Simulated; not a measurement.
AgAu:

```
CELL_PARAMETERS angstrom
3.05738 0.00000 0.00000
0.00000 3.05738 0.00000
0.00000 0.00000 4.29529
ATOMIC_POSITIONS crystal
Ag 0.00000 0.00000 0.00000
Au 0.50000 0.50000 0.50000
```

The cell was built by a generator and needn't be a form met in nature.

```yaml
Program: an electronic-structure code
Task: relaxation of cell and atoms
Functional: RPBE
Dispersion: D3(BJ)
Potentials_or_basis: built-in PAW
Cutoff: "420 eV (not typed: the program's choice for these potentials)"
k_mesh: 9 × 9 × 6
Occupations: fermi-dirac, width 0.05 eV
Spin: no spin polarisation
```

At the start: volume 20.08 Å³/atom.

How do energy, volume and symmetry change on relaxing?

It ends after 8 steps and the volume is 14.59 Å³/atom (-27.3 %); space group P4/mmm (No. 123, to 0.05 Å).

Step by step:
| step | energy change (eV) | largest force (eV/Å) | volume (Å³) |
| --- | --- | --- | --- |
| 1 | 0.0000 | 0.0000 | 40.15 |
| 2 | -1.1376 | 0.0000 | 34.62 |
| 3 | -1.7137 | 0.0000 | 29.72 |
| 4 | -1.7220 | 0.0000 | 29.29 |
| 5 | -1.7229 | 0.0000 | 29.17 |
| 6 | -1.7230 | 0.0000 | 29.17 |
| 7 | -1.7230 | 0.0000 | 29.18 |
| 8 | -1.7189 | 0.0000 | 29.18 |

Final structure:
```
Ag Au
1.0
     2.72904    0.00000    0.00000
     0.00000    2.72904    0.00000
     0.00000    0.00000    3.91834
Ag Au
1 1
Direct
  0.00000 0.00000 0.00000
  0.50000 0.50000 0.50000
```

Caveat: the volume moved by over 15 %; the plane-wave basis is chosen anew once the cell has moved, so the energies of steps on either side of that aren't comparable; pairwise dispersion overbinds metals, which lowers pressure and volume; the PAW data sets come from PBE, with cores solved anew for the run's functional, which leaves a small shift of forces and pressure.

Cost: the RPBE+D3(BJ) cell relaxation behind this (2 atoms in its input) needed 25 s (wall time) on 2 threads of Intel Xeon at 2.7 GHz, with a peak memory of 0.4 GiB. The command was `dft run input.yaml --threads 2 --pin off --max-ram 5632MiB --backend cpu --events-out ev --progress --plain --runs-dir out`. The host was shared, and the program was a development build.
